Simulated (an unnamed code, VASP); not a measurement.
# Cross-check of Si12H4O between VASP and the unnamed code, part 2 of 2

Aim: how closely do two programs agree when they are given the same cell, functional and k mesh? Of the first pair: The cell is taken from a series of runs on this material, whose earlier steps may have relaxed, scaled, displaced or heated it; both programs get it as it stands.

VASP 6.6.1 and the unnamed code.

So far: Set-up; the unnamed code: single point, PBE, pair 1; VASP: single point, PBE, pair 1.

### 4. Side by side

Known differences besides the potentials themselves: the cutoff is 420 eV in the unnamed code and 520 eV in VASP (PREC = Accurate, projectors in real space). Total energies have different zeros and are not compared.

The two programs side by side:

| quantity | unnamed code | VASP | difference |
| --- | --- | --- | --- |
| gap on the k mesh (eV) | 1.054 | 1.056 | -0.002 |

Forces on 10 of the 34 atoms, those with the largest forces and the largest differences (eV/Å; atoms numbered as in POSCAR):

| atom | unnamed code x, y, z | VASP x, y, z |
| --- | --- | --- |
| H1 | 0.001, 0.001, 0.002 | 0.078, 0.013, 0.084 |
| H2 | 0.001, 0.001, 0.002 | 0.078, 0.013, 0.084 |
| H5 | 0.000, 0.000, -0.776 | 0.000, 0.000, -0.763 |
| H6 | 0.000, 0.000, -0.776 | 0.000, 0.000, -0.763 |
| H8 | 0.000, 0.000, -0.775 | 0.000, 0.000, -0.762 |
| O10 | -0.001, 0.000, 0.000 | -0.064, -0.011, -0.027 |
| Si31 | -0.001, -0.002, 0.849 | -0.001, -0.002, 0.837 |
| Si32 | -0.001, -0.002, 0.849 | -0.001, -0.002, 0.837 |
| Si33 | 0.000, 0.001, 0.852 | 0.000, 0.001, 0.839 |
| Si34 | 0.000, 0.001, 0.852 | 0.000, 0.001, 0.839 |

The forces differ by 21 meV/Å r.m.s., which is 9.1 % of the r.m.s. force of 0.226 eV/Å (both taken over all components). A gap on the mesh is an upper bound, since the band edges may lie between its points. Where the cell holds vacuum, a pressure given here is an average over it and none of the material.

### 5. The unnamed code: relaxation, PBE

The two programs are compared at the cell with which this relaxation starts, whose forces are those of its first step.

The structure compared here is the start of the unnamed-code relaxation; VASP solves that cell, so the two are compared at the walk's first step.

Input file input.yaml:

```yaml
crystal:
  lattice:
    - [7.6791796437, 0.0, 0.0]
    - [3.8395898218, 6.6503646517, 0.0]
    - [0.0, 0.0, 24.6337769138]
  atoms:
    - { symbol: H, position: [0.114595574, 0.0, 0.715837323] }
    - { symbol: H, position: [0.614595574, 0.0, 0.715837323] }
    - { symbol: O, position: [0.0, 0.0, 0.699599455] }
    - { symbol: O, position: [0.5, 0.0, 0.699599455] }
    - { symbol: H, position: [0.0, 0.5, 0.685391322] }
    - { symbol: H, position: [0.5, 0.5, 0.685391322] }
    - { symbol: Si, position: [0.0, 0.0, 0.629776626] }
    - { symbol: Si, position: [0.5, 0.0, 0.629776626] }
    - { symbol: Si, position: [0.0, 0.5, 0.629776626] }
    - { symbol: Si, position: [0.5, 0.5, 0.629776626] }
    - { symbol: Si, position: [0.833333333, 0.333333333, 0.597960434] }
    - { symbol: Si, position: [0.333333333, 0.333333333, 0.597960434] }
    - { symbol: Si, position: [0.833333333, 0.833333333, 0.597960434] }
    - { symbol: Si, position: [0.333333333, 0.833333333, 0.597960434] }
    - { symbol: Si, position: [0.833333333, 0.333333333, 0.502511856] }
    - { symbol: Si, position: [0.333333333, 0.333333333, 0.502511856] }
    - { symbol: Si, position: [0.833333333, 0.833333333, 0.502511856] }
    - { symbol: Si, position: [0.333333333, 0.833333333, 0.502511856] }
    - { symbol: Si, position: [0.166666667, 0.166666667, 0.470695663] }
    - { symbol: Si, position: [0.666666667, 0.166666667, 0.470695663] }
    - { symbol: Si, position: [0.166666667, 0.666666667, 0.470695663] }
    - { symbol: Si, position: [0.666666667, 0.666666667, 0.470695663] }
    - { symbol: Si, position: [0.166666667, 0.166666667, 0.375247085] }
    - { symbol: Si, position: [0.666666667, 0.166666667, 0.375247085] }
    - { symbol: Si, position: [0.166666667, 0.666666667, 0.375247085] }
    - { symbol: Si, position: [0.666666667, 0.666666667, 0.375247085] }
    - { symbol: Si, position: [0.0, 0.0, 0.343430893] }
    - { symbol: Si, position: [0.5, 0.0, 0.343430893] }
    - { symbol: Si, position: [0.0, 0.5, 0.343430893] }
    - { symbol: Si, position: [0.5, 0.5, 0.343430893] }
    - { symbol: H, position: [0.0, 0.0, 0.284162677] }
    - { symbol: H, position: [0.5, 0.0, 0.284162677] }
    - { symbol: H, position: [0.0, 0.5, 0.284162677] }
    - { symbol: H, position: [0.5, 0.5, 0.284162677] }
kpoints:
  mp_grid: { grid: [3, 3, 1] }
scf:
  occupations: { method: fermi_dirac, width: 0.02 }
  n_extra_bands: 24
hamiltonian:
  xc: pbe
  pseudopotentials: { kind: paw }
output:
  forces: true
  write_potential: true
  volumetric_format: []
efield:
  axis: 3
  dipole_correction: true
relax:
  f_tol: 0.03
  max_steps: 70
  constraints: [{ sites: [22, 23, 24, 25, 26, 27, 28, 29, 30, 31, 32, 33] }]
```

Run with:

```sh
dft run input.yaml --threads 4 --pin off --max-ram 11264MiB --backend cpu --events-out ev --progress --plain --runs-dir out
```

Numbers of over 12 decimals in the logs are rounded to 6 here.

The log of the run:

```text
[...]
Crystal: 34 atoms, lattice volume = 1258.031 Å³
Basis set: ecut = 420 eV, 24545 PW (Γ), exchange–correlation on 108×108×360 points (8 copies of the dense FFT grid, shifted against one another)
Bands: 82, of which v1, the nominal top of the filled ones, is band 58 counted from 1 (57 counted from 0)
Symmetry: 2 space group operations
[...]
k-points: 5 of 9 (time reversal used)
[...]
- { symbol: Si, position: [0.332838, 0.831646, 0.599500] }
[...]
- { symbol: Si, position: [0.0, 0.0, 0.343431] }
    - { symbol: Si, position: [0.500000, 0.0, 0.343431] }
    - { symbol: Si, position: [-2.7755575615628914e-17, 0.500000, 0.343431] }
    - { symbol: Si, position: [0.500000, 0.500000, 0.343431] }
    - { symbol: H, position: [0.0, 0.0, 0.284162677] }
    - { symbol: H, position: [0.500000, 0.0, 0.284162677] }
    - { symbol: H, position: [-2.7755575615628914e-17, 0.500000, 0.284162677] }
    - { symbol: H, position: [0.500000, 0.500000, 0.284162677] }
[key lines of the parts left out:]
Work function:   Φ+ = 4.0045 eV   Φ− = 4.0961 eV
```

Run time: 2 min. Hardware: 4 threads of Arm Neoverse V2, shared host; peak memory 2.3 GiB.

### 6. VASP: single point, PBE, start cell, pair 2

The same cell, functional, mesh and smearing now go to VASP, with its own data sets.

Input file INCAR:

```
SYSTEM = Si12H4O
PREC = Accurate
ENCUT = 520
EDIFF = 1E-06
NELM = 120
ISMEAR = -1
SIGMA = 0.02
LREAL = Auto
ALGO = Normal
GGA = PE
NBANDS = 84
LORBIT = 11
LWAVE = .FALSE.
LCHARG = .FALSE.
ISIF = 2
LDIPOL = .TRUE.
IDIPOL = 3
DIPOL = 0.5 0.5 0.501
LVHAR = .TRUE.
LASPH = .TRUE.
GGA_COMPAT = .FALSE.
EFERMI = MIDGAP
NELMDL = -8
KPAR = 4
```

Input file POSCAR:

```
Si12H4O
1.0
    7.6791796437      0.0000000000      0.0000000000
    3.8395898218      6.6503646517      0.0000000000
    0.0000000000      0.0000000000     24.6337769138
H O Si
8 2 24
Direct
    0.1145955857      0.0000000000      0.7158373262
    0.6145955857      0.0000000000      0.7158373262
    0.0000000477      0.4999999510      0.6853913251
    0.5000000477      0.4999999510      0.6853913251
    0.0000000116      0.0000000000      0.2841626773
    0.5000000116      0.0000000000      0.2841626773
    0.0000000477      0.4999999510      0.2841626773
    0.5000000477      0.4999999510      0.2841626773
    0.0000000116      0.0000000000      0.6995994589
    0.5000000116      0.0000000000      0.6995994589
    0.0000000116      0.0000000000      0.6297766296
    0.5000000116      0.0000000000      0.6297766296
    0.0000000477      0.4999999510      0.6297766296
    0.5000000477      0.4999999510      0.6297766296
    0.8333333845      0.3333333007      0.5979604367
    0.3333333845      0.3333333007      0.5979604367
    0.8333333454      0.8333334020      0.5979604367
    0.3333333454      0.8333334020      0.5979604367
    0.8333333845      0.3333333007      0.5025118577
    0.3333333845      0.3333333007      0.5025118577
    0.8333333454      0.8333334020      0.5025118577
    0.3333333454      0.8333334020      0.5025118577
    0.1666666980      0.1666666503      0.4706956648
    0.6666666980      0.1666666503      0.4706956648
    0.1666667341      0.6666666013      0.4706956648
    0.6666667341      0.6666666013      0.4706956648
    0.1666666980      0.1666666503      0.3752470858
    0.6666666980      0.1666666503      0.3752470858
    0.1666667341      0.6666666013      0.3752470858
    0.6666667341      0.6666666013      0.3752470858
    0.0000000116      0.0000000000      0.3434308929
    0.5000000116      0.0000000000      0.3434308929
    0.0000000477      0.4999999510      0.3434308929
    0.5000000477      0.4999999510      0.3434308929
```

Input file KPOINTS:

```
Automatic mesh
0
Gamma
3 3 1
0 0 0
```

PAW data sets: H, O and Si (PBE family, release 64).

Run with:

```sh
mpirun -np 4 vasp_std
```

The log of the run:

```text
[... set-up lines as in an earlier step ...]
 entering main loop
       N       E                     dE             d eps       ncg     rms          rms(c)
DAV:   1     0.605448628270E+03    0.60545E+03   -0.39169E+04   840   0.103E+03
DAV:   2    -0.915966728944E+02   -0.69705E+03   -0.66842E+03  1140   0.197E+02
DAV:   3    -0.176051396280E+03   -0.84455E+02   -0.83425E+02  1024   0.688E+01
DAV:   4    -0.179569664456E+03   -0.35183E+01   -0.35006E+01  1128   0.159E+01
[...]
DAV:  29    -0.171864212221E+03   -0.40052E-05   -0.25359E-07   776   0.147E-03    0.407E-04
DAV:  30    -0.171864213876E+03   -0.16549E-05   -0.80166E-08   720   0.689E-04    0.257E-04
DAV:  31    -0.171864214621E+03   -0.74518E-06   -0.27833E-08   728   0.441E-04
   1 F= -.17186421E+03 E0= -.17186421E+03  d E =-.285451E-11
```

OUTCAR, selected parts (step 6):

```text
  Total        5.8804840      5.9856287     12.0173923     -0.0972351     -0.4391226     -0.5587061
  in kB        7.4891472      7.6230552     15.3048659     -0.1238347     -0.5592489     -0.7115456
  external PRESSURE =      10.1390228 kB  Pullay stress =       0.0000000 kB

 POSITION                                       TOTAL-FORCE (eV/Angst)
 -----------------------------------------------------------------------------------
      0.88000      0.00000     17.63378         0.301534      0.013313      0.159797
      4.71959      0.00000     17.63378         0.301534      0.013313      0.159797
      1.91980      3.32518     16.88378        -0.001781      0.000932      2.859366
      5.75938      3.32518     16.88378        -0.001781      0.000932      2.859366
      0.00000      0.00000      7.00000        -0.000196     -0.000321     -0.762589
      3.83959      0.00000      7.00000        -0.000196     -0.000321     -0.762589
      1.91980      3.32518      7.00000         0.001999      0.002260     -0.760637
      5.75938      3.32518      7.00000         0.001999      0.002260     -0.760637
      0.00000      0.00000     17.23378        -0.462448     -0.067959     -0.823270
      3.83959      0.00000     17.23378        -0.462448     -0.067959     -0.823270
      0.00000      0.00000     15.51378         0.146312      0.040947      0.645102
      3.83959      0.00000     15.51378         0.146312      0.040947      0.645102
      1.91980      3.32518     15.51378         0.005364     -0.017631     -2.841576
      5.75938      3.32518     15.51378         0.005364     -0.017631     -2.841576
[...]
-----------------------------------------------------------------------------------
    total drift:                                0.000866     -0.000037     -0.025785

  FREE ENERGIE OF THE ION-ELECTRON SYSTEM (eV)
  ---------------------------------------------------
  free  energy   TOTEN  =      -171.8642146215 eV

  energy  without entropy=     -171.8642146215  energy(sigma->0) =     -171.86421462

[... 2 parts as in an earlier step ...]

[... 1 further part left out ...]
[key lines of the parts left out:]
E-fermi :   0.0090
```

### 7. Side by side

Forces on 9 of the 34 atoms, those with the largest forces and the largest differences (eV/Å; atoms numbered as in POSCAR):

| atom | unnamed code x, y, z | VASP x, y, z |
| --- | --- | --- |
| H1 | 0.205, 0.013, 0.082 | 0.302, 0.013, 0.160 |
| H2 | 0.205, 0.013, 0.082 | 0.302, 0.013, 0.160 |
| H3 | -0.002, 0.001, 2.873 | -0.002, 0.001, 2.859 |
| H4 | -0.002, 0.001, 2.873 | -0.002, 0.001, 2.859 |
| O9 | -0.384, -0.068, -0.784 | -0.462, -0.068, -0.823 |
| O10 | -0.384, -0.068, -0.784 | -0.462, -0.068, -0.823 |
| Si13 | 0.005, -0.018, -2.855 | 0.005, -0.018, -2.842 |
| Si14 | 0.005, -0.018, -2.855 | 0.005, -0.018, -2.842 |
| Si34 | -0.002, -0.003, 0.844 | -0.002, -0.003, 0.831 |

The forces differ by 23 meV/Å r.m.s., which is 3.6 % of the r.m.s. force of 0.631 eV/Å (both taken over all components). Where the cell holds vacuum, a pressure given here is an average over it and none of the material.

### 8. The unnamed code: relaxation, PBE

This run makes the geometry at which the two programs are then compared.

The structure compared here is the end of the unnamed-code relaxation.

This is the run of step 5 again, met here at its other cell.

### 9. VASP: single point, PBE, relaxed atoms in a fixed cell, pair 3

The same cell, functional, mesh and smearing now go to VASP, with its own data sets.

INCAR, as its differences from that of step 6:

```diff
@@ -17,3 +17,3 @@
 IDIPOL = 3
-DIPOL = 0.5 0.5 0.501
+DIPOL = 0.5 0.5 0.502
 LVHAR = .TRUE.
```

Input file POSCAR:

```
Si12H4O
1.0
    7.6791796437      0.0000000000      0.0000000000
    3.8395898218      6.6503646517      0.0000000000
    0.0000000000      0.0000000000     24.6337769138
H O Si
8 2 24
Direct
    0.0851488147      0.0138316145      0.7191007899
    0.5851488147      0.0138316145      0.7191007899
    0.0011056138      0.4978066855      0.6917620396
    0.5011056138      0.4978066855      0.6917620396
    0.0000000000      0.0000000000      0.2841626770
    0.5000000000      0.0000000000      0.2841626770
    0.0000000000      0.5000000000      0.2841626770
    0.5000000000      0.5000000000      0.2841626770
    0.9883863385      0.9905210507      0.6997978632
    0.4883863385      0.9905210507      0.6997978632
    0.9994374220      0.9974392911      0.6315037534
    0.4994374220      0.9974392911      0.6315037534
    0.0011790059      0.4980799479      0.6307137553
    0.5011790059      0.4980799479      0.6307137553
    0.8346299610      0.3311513503      0.5994344329
    0.3346299610      0.3311513503      0.5994344329
    0.8328377323      0.8316463319      0.5995000425
    0.3328377323      0.8316463319      0.5995000425
    0.8337085119      0.3329487865      0.5035346077
    0.3337085119      0.3329487865      0.5035346077
    0.8331060703      0.8338766253      0.5034557355
    0.3331060703      0.8338766253      0.5034557355
    0.1666850843      0.1669368371      0.4710287065
    0.6666850843      0.1669368371      0.4710287065
    0.1667717749      0.6665887413      0.4711273826
    0.6667717749      0.6665887413      0.4711273826
    0.1666666670      0.1666666670      0.3752470850
    0.6666666670      0.1666666670      0.3752470850
    0.1666666670      0.6666666670      0.3752470850
    0.6666666670      0.6666666670      0.3752470850
    0.0000000000      0.0000000000      0.3434308930
    0.5000000000      0.0000000000      0.3434308930
    0.0000000000      0.5000000000      0.3434308930
    0.5000000000      0.5000000000      0.3434308930
```

KPOINTS is that of step 6.

Run with:

```sh
mpirun -np 4 vasp_std
```

The log of the run:

```text
[... set-up lines as in an earlier step ...]
 entering main loop
       N       E                     dE             d eps       ncg     rms          rms(c)
[... 32 cycles as in an earlier step ...]
   1 F= -.17226566E+03 E0= -.17226566E+03  d E =-.143175E-11
```

Parts of OUTCAR (step 9):

```text
[... 6 parts as in an earlier step ...]

[... 1 further part left out ...]
[key lines of the parts left out:]
E-fermi :   0.0850
```

### 10. Differences

Compared:

| quantity | unnamed code | VASP | difference |
| --- | --- | --- | --- |
| gap on the k mesh (eV) | 1.054 | 1.056 | -0.002 |

Forces on 10 of the 34 atoms, those with the largest forces and the largest differences (eV/Å; atoms numbered as in POSCAR):

(Unchanged from step 4.)

The forces differ by 21 meV/Å r.m.s., which is 9.1 % of the r.m.s. force of 0.226 eV/Å (both taken over all components). A gap on the mesh is an upper bound, since the band edges may lie between its points. Where the cell holds vacuum, a pressure given here is an average over it and none of the material.

### 11. Results

* r.m.s. force difference (single point, PBE, pair 1): 9.1 % of the r.m.s. force
* r.m.s. force difference (single point, PBE, start cell, pair 2): 3.6 % of the r.m.s. force
* r.m.s. force difference (single point, PBE, relaxed atoms in a fixed cell, pair 3): 9.1 % of the r.m.s. force

In words: The r.m.s. force difference is 9.1 % of the r.m.s. force (single point, PBE, pair 1), beyond the 3 % picked in this series as the mark of a large difference. What causes the difference of the single point, PBE, pair 1 pair stays open here. What causes the difference of the single point, PBE, start cell, pair 2 pair stays open here. What causes the difference of the single point, PBE, relaxed atoms in a fixed cell, pair 3 pair stays open here. Pairs 1 and 3 hold one cell, so they aren't independent. How closely two codes agree says nothing of how well the functional describes the real material.

[Lines on the potential files, build, host, timing and source positions are cut from VASP's logs without a mark.]

[Logs are printed without paths, hosts, clocks, repeated set-up lines and the standing remarks that a program may print on its own settings, such as how far it seeks lower states.]

[Hosts, paths, dates, database ids (printed as entryN), source tags and the programs' standing remarks are cut or masked in the printed files.]

[VASP runs that did not converge can be left out without a line of their own.]
